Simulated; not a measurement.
The calculation used DFT PBE, scalar-relativistic, plane waves, PAW. All cells share a 420 eV cutoff and Γ-centred k meshes spaced at most about 0.3 Å⁻¹ (about 0.25 or finer for metals, 2π included). No spin polarisation in the final relaxations.

All energies are static (0 K, no zero-point motion). All come from trial cells, and lower structures may exist.

Question: Order these relaxed structures of Si by energy, lowest first, with the energy over the lowest of them.
A.

```
CELL_PARAMETERS angstrom
4.92262 0.00000 0.00000
0.00000 4.92262 0.00000
0.00000 0.00000 2.55350
ATOMIC_POSITIONS crystal
Si 0.00000 0.00000 0.50000
Si 0.50000 0.50000 0.00000
Si 0.50000 0.00000 0.00000
Si 0.00000 0.50000 0.00000
```

B.

```
CELL_PARAMETERS angstrom
0.00000 2.73489 2.73489
2.73489 0.00000 2.73489
2.73489 2.73489 0.00000
ATOMIC_POSITIONS crystal
Si 0.25000 0.25000 0.25000
Si 0.00000 0.00000 0.00000
```

C.

```
CELL_PARAMETERS angstrom
-1.65510 1.65510 1.32263
1.65510 -1.65510 1.32263
1.65510 1.65510 -1.32263
ATOMIC_POSITIONS crystal
Si 0.50000 0.50000 0.00000
```

D.

```
CELL_PARAMETERS angstrom
2.53235 0.00000 0.00000
0.00000 2.53235 0.00000
0.00000 0.00000 2.53235
ATOMIC_POSITIONS crystal
Si 0.00000 0.00000 0.00000
```

Answer: B (0 meV/atom), D (348 meV/atom), A (387 meV/atom), C (480 meV/atom). Forms: B diamond type, Fd-3m; D simple cubic type, Pm-3m; A P4/mmm; C I4/mmm. Counting all near atoms (those within 1.25 times the shortest such distance or 1.15 times the sum of covalent radii, 1.27 where that leaves under three; the shortest distance is added where it exceeds 1.18 times the sum of covalent radii; a slash parts the counts of unlike sites): B has Si 4; D has Si 6; A has Si 6/8/10; C has Si 10 from 2.6 Å.

With atoms moved at random, Fd-3m came back. Other cells relaxed within their symmetry can be saddle points. The part of the Crystallography Open Database at hand lists Si in space groups No. 64, 74, 164, 191, 194 and others; sharing a group (Fd-3m) doesn't make a cell the listed structure. Some types were kept out of the candidates beforehand, so the set may lack a known form.

Run times: 4 of the runs behind this (PBE cell relaxation) needed 1.8 s to 8.8 min of wall time each, on one thread of Intel Xeon at 2.5 GHz (Skylake/Cascade Lake) or Intel Xeon at 2.7 GHz. Launch command: `dft run input.yaml --threads 1 --pin off --max-ram 2560MiB --backend cpu --events-out ev --progress --plain --runs-dir out`. The hosts were shared with other jobs. The program was a development build.
